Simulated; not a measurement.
input.yaml

```yaml
crystal:
  lattice:
    - [4.5960482717, 0.0, 0.0]
    - [-2.2980241359, 3.9802945603, 0.0]
    - [0.0, 0.0, 2.735131878]
  atoms:
    - { symbol: Pd, position: [0.0, 0.0, 0.0] }
    - { symbol: Pd, position: [0.3333333333, 0.6666666667, 0.5] }
    - { symbol: Pd, position: [0.6666666667, 0.3333333333, 0.5] }
hamiltonian:
  xc: pbesol
  pseudopotentials:
    kind: paw
    paw:
      Pd: "pseudopotentials/Pd.paw"
basis:
  ecutwfc: 420
  fft_grid_basis: typed
kpoints:
  mp_grid: { grid: [9, 9, 13], shift: [0, 0, 0] }
magnetization:
  spin_polarized: false
scf:
  occupations: { method: fermi_dirac, width: 0.1 }
  lower_state_search: "off"
output:
  stress: true
```

and its output:

```
Warning: the record states the generating functional pbe (its physics header spells it `PBE`), which answers neither for hamiltonian.xc's functional nor for the pbesol family's — results may be inconsistent (PPs are generated against a specific XC)
Engine: dft, aarch64-unknown-linux-gnu
Pseudopotentials: kind: paw
Pseudopotential: Pd, paw, valence charge 18, recommended cutoff 420 eV (normal) 
Functional definition: PBEsol
  exchange = pbesol_x
  correlation = pbesol_c
Crystal: 3 atoms, lattice volume = 50.035 Å³
Basis set: ecut = 420 eV, 963 PW (Γ)
Bands: 31, of which v1, the nominal top of the filled ones, is band 27 counted from 1 (26 counted from 0)
Symmetry: 24 space group operations
Space group: P6/mmm (ITA 191), of the structure as read, at distance tolerance 3.7e-5 Å
k-points: 84 of 1053
Non-local potential: Pd, projectors of the file, l = 0: 2, l = 1: 2, l = 2: 2, l = 3: 1
PAW form: soft (Blöchl's): semilocal exchange-correlation on the pseudo side does not see the compensation charge
PAW frozen core: Pd, regenerated for the run's functional, and the local potential with it (the file was generated under x = pbe(κ = 0.804, μ = 0.2195149727645171), c = pbe(β = 0.06672455060314922))
PAW one-centre angular grid: Pd, 590 points (default); XC on 64 Gauss nodes
Initial density: superposition of atomic densities (neutral atoms: chi_scale 0, normalization atom), corrected by the library's trained network
Initial wavefunctions: pseudopotential atomic-orbital guess
Functional: x = pbesol(κ = 0.804, μ = 0.12345679012345678), c = pbesol(β = 0.046)
SCF iter   1: F=—  HF=-20719.374563 eV  |F-HF|=—  |Δ(HF+E_count)|=         —  Δρ=1.18e-2  dr2=7.25e-2  ethr=1.77e-3  ⟨swp⟩=5.1  Hψ=9628  notcnv=0
SCF iter   2: F=—  HF=-20719.361908 eV  |F-HF|=—  |Δ(HF+E_count)|=   1.27e-2  Δρ=4.53e-3  dr2=1.20e-2  ethr=1.34e-4  ⟨swp⟩=1.4  Hψ=3680  notcnv=0
SCF iter   3: F=—  HF=-20719.359477 eV  |F-HF|=—  |Δ(HF+E_count)|=   2.43e-3  Δρ=9.92e-4  dr2=5.95e-4  ethr=2.21e-5  ⟨swp⟩=2.4  Hψ=3584  notcnv=0
SCF iter   4: F=—  HF=-20719.359409 eV  |F-HF|=—  |Δ(HF+E_count)|=   6.79e-5  Δρ=2.20e-4  dr2=2.20e-5  ethr=1.10e-6  ⟨swp⟩=2.3  Hψ=3650  notcnv=0
SCF iter   5: F=—  HF=-20719.359409 eV  |F-HF|=—  |Δ(HF+E_count)|=   6.62e-7  Δρ=4.53e-5  dr2=1.39e-6  ethr=4.08e-8  ⟨swp⟩=2.5  Hψ=4542  notcnv=0
SCF iter   6: F=-20719.359408 eV  HF=-20719.359409 eV  |F-HF|=2.39e-8  |Δ(HF+E_count)|=   8.14e-8  Δρ=1.22e-5  dr2=5.63e-8  ethr=1.85e-10  ⟨swp⟩=4.0  Hψ=8850  notcnv=0
SCF 1 converged in 6 iterations: F = -20719.359408 eV  dr2 = 5.63e-8
SCF converged after 6 iterations
Free energy (F): -20719.359408 eV
Harris-Foulkes:  -20719.359409 eV  (|F-HF|=2.39e-8)
Internal energy: -20719.161059 eV  (E = F + TS)
E sigma→0 (E₀):  -20719.260234 eV
Entropy (-TS):   -0.198349 eV (-66.116 meV/atom)
Fermi energy:    16.617855 eV
--- Per-component energies (eV) ---
  E_band       = -560.839598
  E_kinetic    = 1533.669896
  E_local      = -5783.619794  (includes V_loc(G=0)·N_el)
  E_nonlocal   = 659.273750
  E_hartree    = 2323.527799
  E_xc         = -499.033693
  E_vxc        = -628.140686  (∫ρ·V_xc dr)
  E_paw        = -11054.778013  (= ΣΔE_a)
  E_vpaw       = -989.084001  (= ΣTr[D̂ρ^β])
  E_aug_tail   = 0.000637  (compensation charges beyond the density's cutoff)
  E_ewald      = -7899.109214
  E_core_change = 0.907572  (= ΣΔE_core)
  E_smearing   = -0.198349  (= −TS)
  E_closure    = 0.000000  (closes the sum)
  Σ components = -20719.359408   (vs F -20719.359408, Δ=0.00e0)
--- Stress (GPa, compression-positive) ---
      -15.960843      -0.000000      -0.000000
       -0.000000     -15.960843      -0.000000
        0.000000      -0.000000     -15.716239
  P = ⅓ Tr σ = -15.8793 GPa (-158.793 kbar)
```

The PBEsol equation of state behind this (3 atoms in its input) took 2.9 s (wall time) on 2 threads (processor not recorded). The program was a development build.
